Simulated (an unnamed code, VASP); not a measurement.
**Two plane-wave programs on Cr**

```
Cr
1.0
     1.36009    0.78525    1.85924
    -1.36009    0.78525    1.85924
     0.00000   -1.57050    1.85924
Cr
1
Direct
  0.00000 0.00000 0.00000
```

Alike in both runs: functional PBE; k mesh 9 × 9 × 9; occupations gaussian, width 0.1 eV; no spin polarisation.

The unnamed code relaxed the structure, and its values are those at the end. VASP's run is a single point on that final structure, the one shown.

|  | VASP | unnamed code |
| --- | --- | --- |
| version | VASP 6.6.1 | unnamed code |
| potentials or method | VASP PAW PBE potentials, release 64 (Cr_pv) | scalar-relativistic, plane waves, PAW |
| plane-wave cutoff (eV) | 520 | 420 |
| valence electrons in the cell | 12 | 14 |

|  | VASP | unnamed code | unnamed code less VASP |
| --- | --- | --- | --- |
| gap on the k mesh at the Fermi level (eV) | none | none | - |
| pressure (GPa) | -0.5 | 0.0 | +0.53 |

A gap of «none» marks a metal or a gap that the smearing closes. The two sets of potentials don't hold the same shells in valence.

Caveats: the run has no spin polarisation. Spin polarisation is off, so any magnetic state and its effect on volume and gap are missing.
